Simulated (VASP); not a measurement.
Set up this calculation in VASP 6.6.1, as the native input.

```
Task                   : work function
Functional             : PBE
Potentials or basis    : VASP PAW PBE potentials, release 64 (Mg, Si)
Cutoff                 : 520 eV
k mesh                 : 7 × 7 × 1
Occupations            : gaussian, width 0.03 eV
Spin                   : no spin polarisation
Dipole correction      : yes
Further INCAR settings : ALGO = Fast; EDIFF = 1e-06
```

The structure of Mg2Si lies in POSCAR:

```
Mg2Si
1.0
    4.4967607000      0.0000000000      0.0000000000
   -2.2483804000      3.8943090000      0.0000000000
    0.0000000000      0.0000000000     30.5221313800
Mg Si
10 5
Direct
    0.0000000000      0.0000000000      0.2293417800
    0.3333330000      0.6666670000      0.2894876900
    0.6666670000      0.3333330000      0.3496335900
    0.0000000000      0.0000000000      0.4097795000
    0.3333330000      0.6666670000      0.4699254000
    0.6666670000      0.3333330000      0.5300713100
    0.0000000000      0.0000000000      0.5902205000
    0.3333330000      0.6666670000      0.6503664100
    0.6666670000      0.3333330000      0.7105123100
    1.0000000000      1.0000000000      0.7706582200
    0.6666670000      0.3333330000      0.2594130900
    0.3333330000      0.6666670000      0.3797081900
    0.0000000000      0.0000000000      0.5000000000
    0.6666670000      0.3333330000      0.6202918100
    0.3333330000      0.6666670000      0.7405836200
```

The cell was built by a generator and needn't be a form met in nature.

These files were run (other wordings do the same):

INCAR

```
SYSTEM = Mg2Si
PREC = Accurate ; ENCUT = 520
EDIFF = 1E-6 ; ISMEAR = 0
SIGMA = 0.03 ; LREAL = .FALSE.
LASPH = .TRUE. ; NELM = 100
ALGO = Fast ; ISIF = 2
LWAVE = .FALSE. ; LCHARG = .TRUE.
LDIPOL = .TRUE. ; IDIPOL = 3
DIPOL = 0.5 0.5 0.500 ; GGA = PE
LVHAR = .TRUE. ; LVACPOTAV = .TRUE.
KPAR = 4
```

KPOINTS

```
regular mesh
0
G
  7 7 1
  0 0 0
```

Potentials or basis: VASP PAW PBE potentials, release 64 (Mg, Si).

Launch:

```sh
$ cat potpaw_PBE.64/Mg/POTCAR potpaw_PBE.64/Si/POTCAR > POTCAR
$ mpirun -np 4 vasp_std > vasp.out
```

It gave:

```
Largest force                          : 0.560 eV/Å
Band gap on the k mesh                 : 0.45 eV, indirect (least direct gap 1.05 eV)
Ionisation potential of the upper face : 2.93 eV
```

Wall time 120 s on 4 MPI ranks on Intel(R) Xeon(R) Platinum 8488C (Sapphire Rapids), on a shared host, peak memory 0.67 GiB a rank.
